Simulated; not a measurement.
**C3H10N+: structure from calculated spectroscopic constants**

These gas-phase data were calculated for one isomer of C3H10N+ at BLYP-D3(BJ)/def2-SVP (harmonic, unscaled wavenumbers; equilibrium rotational constants with average atomic masses):

* rotational constants: 23.13, 3.639, 3.411 GHz
* all wavenumbers above 1500 cm⁻¹: 3342, 3300, 3115, 3111, 3072, 3062, 3043, 3008, 3002, 2966, 1588

Candidates:

(1) `CC[NH2+]C`, a singlet
(2) `CCC[NH3+]`, a singlet
(3) `CC(C)[NH3+]`, a singlet

Assign the data to one candidate and say why.

Candidate (1). 2 modes lie between 3250 and 3800 cm⁻¹, one for each N–H bond, while (2) has 3, (3) has 3.

The same quantities for all candidates:

```tsv
	rotational constants (GHz)	wavenumbers above 1500 cm⁻¹	E above the lowest, BLYP-D3(BJ)/def2-SVP (kcal/mol)
(1)	23.13, 3.639, 3.411	3342, 3300, 3115, 3111, 3072, 3062, 3043, 3008, 3002, 2966, 1588	3.7
(2)	22.99, 3.477, 3.265	3368, 3360, 3283, 3072, 3067, 3049, 3008, 2987, 2972, 2944, 1585, 1576	4.2
(3)	7.532, 7.519, 4.351	3374, 3364, 3282, 3067, 3063, 3047, 3043, 3008, 2966, 2963, 1578, 1575	0.0
```

Each candidate is one conformer. Programs: an electronic-structure code.

Time and hardware: 6 timed runs behind this (inputs of 14 atoms) took 6 to 76 s of wall time each (median 41 s), on 2 threads of Intel Xeon Platinum 8375C (Ice Lake). The hosts were shared, so the times are rough. The program was a development build.
